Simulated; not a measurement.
**What DFT gives for Sc$_{5}$In$_{6}$Pd$_{4}$**

```xyz
15
Lattice="-2.2526 4.7994 6.8488 4.3756 0.0889 -0.1031 2.4642 5.0082 -6.9349" Properties=species:S:1:pos:R:3 pbc="T T T"
Sc    2.0541    4.8305    6.6623
Sc    2.2537    4.8392   -3.2461
Sc    2.1695    4.9788    3.0294
Sc    2.3007    6.6729   -0.1860
Sc    2.2123    3.2383   -0.0447
In   -0.0745    2.6618    2.3043
Pd    0.0593    7.0752    2.2341
Pd    4.6575    7.3827   -2.6005
Pd    4.5652    2.6939   -2.4325
In   -0.0312    3.6853    4.7372
In    0.1414    6.0529    4.7218
In    4.6278    6.2561   -4.9437
In    4.5566    3.9430   -4.7869
Pd    4.4900    5.1097   -1.2844
In    0.1308    4.8407    1.2684
```

Level: PBE, with U_eff = 1.29 eV on Pd d (all-electron-ortho-atomic projectors), collinear spin; 420 eV; 3×5×3 Γ-centred mesh; fermi-dirac occupations (width 0.1 eV); the program, fixed geometry.

The state carries no moments; the state need not be the lowest.

Problem. Which atom feels the largest force, and which way?

Solution. The largest is on In13: 6.24 eV/Å, components (-1.21, -6.00, -1.24). It makes 162° with the line to a nearest neighbour, In12 at 2.32 Å, pointing away from it.

Problem. What does the stress say?

Solution. The pressure is 16.0 GPa (compression positive), so with the atoms held at these fractions the cell would first expand; the forces are large, so a full relaxation may end otherwise. The principal stresses 7.4, 12.9, 27.7 GPa differ, so its shape would change too.

Problem. Describe some of the short contacts.

Solution. In–In at 2.32 Å: least valence density 0.61 e/Å³ and ELF 0.28 there. Pd–In at 2.44 Å: least valence density 0.51 e/Å³ and ELF 0.23 there. Pd–Pd at 2.63 Å: least valence density 0.36 e/Å³ and ELF 0.20 there. Both are smooth PAW fields, read partly inside the augmentation spheres.

Problem. Metal or insulator?

Solution. It is a metal, with about 9.1 states/eV a cell as the mean within 0.25 eV of the Fermi level, mostly Sc d (58 %) and In p (22 %).

Origin: a cell with a point defect, so it need not be a known compound. Caveats: the k mesh is coarse if the cell is a metal; atoms or cell far from equilibrium.

Time and hardware: the run behind this (15 atoms in its input) took 97 s of wall time on 2 threads (processor not recorded). Launch command: `dft run input.yaml --threads 2 --pin off --max-ram 5120MiB --backend cpu --events-out ev --progress --plain --runs-dir out`. The program was a development build.
